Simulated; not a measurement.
All numbers below come from DFT PBE, scalar-relativistic, plane waves, PAW. All cells share a 420 eV cutoff and Γ-centred k meshes spaced at most about 0.3 Å⁻¹ (about 0.25 or finer for metals, 2π included). No spin polarisation.

The zero of energy is the elements' standard structures at the same level; no fitted shifts are applied.

These are static total energies at zero pressure.

Other known phases may be missing.

Formation energies in the Cs–Be system:

```csv
phase,lowest cell reached from,ΔE_f (eV/atom)
Cs,the element,-0.003
Be,the element,0.000
Cs3Be,Na3As type (P6_3/mmc),0.645
Cs2Be,YHg2 type (P6/mmm),1.006
Cs2Be3,random cell,1.842
CsBe2,"close-packed layers stacked ABC, changed on relaxing",1.051
CsBe3,AlF3 type (R-3c),1.394
```

The lowest database cell of Cs (-0.003) lies slightly below the reference, hence the non-zero entry.

Q: Which phases lie on the convex hull?

A: Only the elements.

Q: Into what does CsBe3 decompose, and with what gain?

A: Into 25.0 % Cs + 75.0 % Be by atoms, gaining 1.39 eV/atom.

Q: Into what does CsBe2 decompose, and with what gain?

A: Into 33.3 % Cs + 66.7 % Be by atoms, gaining 1.05 eV/atom.

Some candidate types were left out of the draw beforehand, so a known form may be missing.
